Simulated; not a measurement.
## Strain and the gap of CsCl (h-MgO type)

CsCl, h-MgO type, relaxed with r2SCAN. The symmetry is P6_3/mmc (No. 194, hexagonal); conventional cell a = 5.939 Å, c = 6.954 Å, 53.10 Å³ an atom. Around Cs lie 5 Cl at 3.43–3.48 Å; around Cl lie 5 Cs at 3.43–3.48 Å.

The axes x, y and z are those of this cell:
```
Cs Cl
1.0
     5.93861    0.00000    0.00000
    -2.96930    5.14298    0.00000
     0.00000    0.00000    6.95421
Cs Cl
2 2
Direct
  0.33333 0.66667 0.25000
  0.66667 0.33333 0.75000
  0.66667 0.33333 0.25000
  0.33333 0.66667 0.75000
```

Unstrained: PBE gives a direct gap of 4.492 eV at Γ. r2SCAN gives a direct gap of 5.088 eV at Γ. Meshes: PBE 6×6×4, r2SCAN 6×6×4. Strains are changes of length per length. After each strain the atoms were relaxed again with r2SCAN within the symmetry that the strain leaves, so tilts or polar shifts that break it weren't tested; points keep the names that they have in the unstrained zone. The cell comes from a prototype generator: it can be a known phase or a hypothetical one. Spin polarisation is off.

Changes of the least gap in eV (an overlap counts as a negative gap):
```tsv
strain	volume change (%)	space group	PBE	r2SCAN	energy rise, r2SCAN (meV/atom)
biaxial -4.92 % in x and y, z held	-9.6	P6_3/mmc	+0.129	+0.081	26.6
```

Biaxial -4.92 % in x and y, z held. r2SCAN: the gap goes from 5.088 to 5.169 eV (+0.081 eV); it turns from direct (Γ) to indirect (K → Γ). Stress change with r2SCAN, compression positive: xx +1.89, yy +1.89, zz +0.42 GPa.

The runs are scalar-relativistic, without spin-orbit coupling.

Run times: 7 timed runs behind this (inputs of 4 atoms) took 4.7 to 54 s of wall time each (median 14 s), on 2 to 4 threads (processor not recorded). Of these: PBE single point, 4.7 s on 4 threads; r2SCAN single point (2 runs), 11 to 14 s each on 2 to 4 threads; PBE band structure, 14 s on 2 threads; PBE relaxation, 18 s on 2 threads; r2SCAN relaxation, 43 s on 2 threads. Each time covers all that its run computed. The program was a development build.
